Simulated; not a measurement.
# AgI: the cost of one run

Program: an electronic-structure code. Level of theory: DFT PBE, scalar-relativistic. These are calculated values, not measurements.

## Step 1: Starting point

The structure is hexagonal, space group P6_3mc (No. 186). The conventional cell has a = 4.580 Å, b = 4.580 Å, c = 7.510 Å, α = 90.00°, β = 90.00°, γ = 120.00°. Ag (site symmetry 3m) has 4 I at 2.81 to 2.82 Å as nearest neighbours. I (site symmetry 3m) is surrounded by 4 Ag at 2.81 to 2.82 Å.

Coordinates:

```xyz
4
Lattice="4.5800 0.0000 0.0000 -2.2900 3.9664 0.0000 0.0000 0.0000 7.5100" Properties=species:S:1:pos:R:3 pbc="T T T"
Ag    0.0000    2.6443    0.0000
Ag    2.2900    1.3221    3.7550
I     0.0000    2.6443    2.8163
I     2.2900    1.3221    6.5713
```

Atoms are numbered in the order of the input: Ag1, Ag2, I3, I4.

## Step 2: After the deformation

Space group P6_3mc before, P6_3mc after.

## Step 3: All-electron LAPW

input.yaml

```yaml
crystal:
  lattice:
    - [4.4426015334, 0.0, 0.0]
    - [-2.2213007667, 3.8474057868, 0.0]
    - [0.0, 0.0, 7.51]
  atoms:
    - { symbol: Ag, position: [0.3333333333, 0.6666666667, 0.0] }
    - { symbol: Ag, position: [0.6666666667, 0.3333333333, 0.5] }
    - { symbol: I, position: [0.3333333333, 0.6666666667, 0.375] }
    - { symbol: I, position: [0.6666666667, 0.3333333333, 0.875] }
kpoints:
  mp_grid: { grid: [8, 8, 4] }
  band_path:
    path:
      - [0.0, 0.0, 0.0]
      - [0.5, 0.0, 0.0]
      - [0.3333333333, 0.3333333333, 0.0]
      - [0.0, 0.0, 0.0]
      - [0.0, 0.0, 0.5]
      - [0.5, 0.0, 0.5]
      - [0.3333333333, 0.3333333333, 0.5]
      - [0.0, 0.0, 0.5]
      - [0.5, 0.0, 0.5]
    npoints: 5
scf:
  occupations: { method: fermi_dirac, width: 0.01 }
hamiltonian:
  xc: pbe
  pseudopotentials: { kind: all_electron, lapw: { basis_error: 0.0005 } }
output:
  forces: true
  stress: true
  eigenvalues: true
```

Launch:

```sh
$ dft run input.yaml --threads 1 --pin off --max-ram 4096MiB --backend cpu --events-out ev --progress --plain --runs-dir out
```

What time and memory should one allow on 1 thread of Arm Neoverse V1, shared host?

About 3 min, with a peak of 0.65 GiB.
